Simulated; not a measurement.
All numbers below come from DFT PBE, scalar-relativistic, plane waves, PAW. All cells share a 420 eV cutoff and Γ-centred k meshes spaced about 0.3 Å⁻¹ or finer (0.25 for metals, 2π included). Collinear spin in cells that started with moments and kept them past the coarse steps, no spin elsewhere.

Temperature and zero-point effects are left out. All come from trial cells, and lower structures may exist.

**Question.** Order these relaxed structures of Gd₂NF₃ by energy, lowest first, with the energy over the lowest of them.
1. Space group P4mm (No. 99), tetragonal, a = 3.585 Å, c = 6.177 Å. Gd on its first site has 5 F at 2.39–2.53 Å and 4 N at 2.63 Å; Gd on its second site is surrounded by 1 N at 2.20 Å, 4 F at 2.34 Å and 4 F at 2.58 Å; around N lie 1 Gd at 2.20 Å, 4 Gd at 2.63 Å and 8 F at 3.06 Å; around F on a site of symmetry 2mm lie 2 Gd at 2.34 Å, 2 Gd at 2.53 Å, 6 F at 2.53–2.68 Å and 2 N at 3.06 Å; 1 more site not described.
2. Space group P-4m2 (No. 115), tetragonal, a = 3.948 Å, c = 5.675 Å. Gd has 2 F at 2.33 Å, 2 N at 2.33 Å and 4 F at 2.54 Å; N is surrounded by 4 Gd at 2.33 Å and 6 F at 2.79–2.84 Å; F on its first site has 4 Gd at 2.33 Å, 4 N at 2.79 Å and 2 F at 2.84 Å; F on its second site is surrounded by 4 Gd at 2.54 Å and 6 F at 2.79–2.84 Å; 1 more site not described.

**Answer.** 2 (0 meV/atom), 1 (101 meV/atom). Forms: 2 P-4m2, moments up to 6.8 μB; 1 P4mm, moments up to 6.8 μB. Counting F or N atoms around Gd (for each partner element, those within 1.25 times its shortest distance or 1.15 times the sum of covalent radii, where it is the nearest in units of that sum or under 1.3): cell 2 has Gd 8; cell 1 has Gd 9.

The 4f shell of Gd is treated without a Hubbard U, which places its levels poorly. Another magnetic order may lie lower. Cells relaxed within their symmetry can be saddle points. Some candidate types were left out of the draw beforehand, so a known form may be missing.

Run times: 4 of the runs behind this (PBE cell relaxation; inputs of 6 atoms) took 44 s to 6.2 min of wall time each, on one thread of Intel Xeon at 2.7 GHz. Launch command: `dft run input.yaml --threads 1 --pin off --max-ram 2560MiB --backend cpu --events-out ev --progress --plain --runs-dir out`. The hosts were shared with other jobs. The program was a development build.
